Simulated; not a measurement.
# Structures of ZrV3: which is lowest?

Plane-wave DFT with scalar-relativistic PAW potentials, cutoff 420 eV, Γ-centred meshes chosen by cell and gap, Gaussian smearing with energies taken to zero width. Every cell was relaxed (cell and atoms) in a run of its own, within the symmetry of its start. Functional: PBE.

Relaxed structures (starts from databases or built by putting these elements on another compound's sites):
A. Pm-3m, 4 atoms in the computed cell, a = 4.014 Å; sites (symmetry × multiplicity) Zr m-3m × 1, V 4/mm.m × 3; start: built
B. P6_3/mmc, 8 atoms in the computed cell, a = 4.684 Å, c = 7.251 Å; sites (symmetry × multiplicity) Zr -6m2 × 2, V -6m2 × 2 + 3m. × 4; start: built
C. P6_3/mmc, 8 atoms in the computed cell, a = 5.718 Å, c = 4.666 Å; sites (symmetry × multiplicity) Zr -6m2 × 2, V mm2 × 6; start: built

Problem. Rank them by energy. Could pressure change the order?

Solution.
```tsv
structure	group	E − E(lowest) (meV/atom)	V (Å³/atom)	gap on mesh (eV)
C	P6_3/mmc	0.0	16.52	0.00
A	Pm-3m	89	16.17	0.00
B	P6_3/mmc	368	17.23	0.00
```

C is lowest, 89 meV/atom under A. The two lowest differ in volume by under 3 %, too little for a first-order estimate of what pressure does to that pair (other pairs aren't weighed here); with rigid cells even 3 % in favour of the higher one would need about 29 GPa. Other structures may lie lower than all of these, and vibrations aren't counted.

Timing: 3 timed runs behind this (PBE cell relaxation; inputs of 4 to 8 atoms) took 21 s to 5.6 min of wall time each, on one thread of Arm Neoverse V1. Launch command: `dft run input.yaml --threads 1 --pin off --max-ram 2560MiB --backend cpu --events-out ev --progress --plain --runs-dir out`. The hosts were shared, and the program was a development build.
